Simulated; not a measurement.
Computed with an electronic-structure code, DFT PBE, scalar-relativistic, plane waves, PAW. All cells share a 420 eV cutoff and Γ-centred k meshes spaced at most about 0.3 Å⁻¹ (2π included). No spin polarisation.

Temperature and zero-point effects are left out.

Task: Order these relaxed structures of LiZnF₃ by energy, lowest first, with the energy over the lowest of them.
1.

```xyz
5
Lattice="3.6359 0.0000 0.0000 0.0000 3.6359 0.0000 0.0000 0.0000 3.6359" Properties=species:S:1:pos:R:3 pbc="T T T"
Li    1.8179    1.8179    1.8179
Zn    0.0000    0.0000    0.0000
F     0.0000    1.8179    1.8179
F     1.8179    1.8179    0.0000
F     1.8179    0.0000    1.8179
```

2.

```xyz
5
Lattice="-1.8993 1.8993 5.2301 1.8993 -1.8993 5.2301 1.8993 1.8993 -5.2301" Properties=species:S:1:pos:R:3 pbc="T T T"
Li    0.0000    0.0000    7.9631
Zn    0.0000    0.0000    4.3274
F     1.8993    0.0000    3.5491
F     0.0000    1.8993    3.5491
F     0.0000    0.0000    6.1837
```

3.

```xyz
5
Lattice="4.1338 0.0000 0.0000 0.0000 4.1338 0.0000 0.0000 0.0000 3.9686" Properties=species:S:1:pos:R:3 pbc="T T T"
Li    0.0000    0.0000    0.0000
Zn    2.0669    2.0669    0.0000
F     0.0000    2.0669    0.0000
F     2.0669    0.0000    0.0000
F     2.0669    2.0669    1.9843
```

Result: 2 (0 meV/atom), 3 (88 meV/atom), 1 (480 meV/atom). Forms: cell 2 I4mm; cell 3 P4/mmm; cell 1 cubic perovskite type, Pm-3m. Counting F atoms around Li and Zn (those within 1.25 times the shortest such distance or 1.15 times the sum of covalent radii; a plus sign parts nearer from farther groups; the shortest distance is added where it is long for a bond): cell 2 has Li 1+4, Zn 1+4; cell 3 has Li 4, Zn 6; cell 1 has Li 6, Zn 12 from 2.6 Å. All come from invented guesses. The lowest form computed isn't among them: it has space group R-3 (No. 148), 11.2 Å³/atom and lies 32 meV/atom below the best shown.

Cells relaxed within their symmetry can be saddle points. Some structure types and database cells were kept out of the candidates from the start, so a known form may be missing.
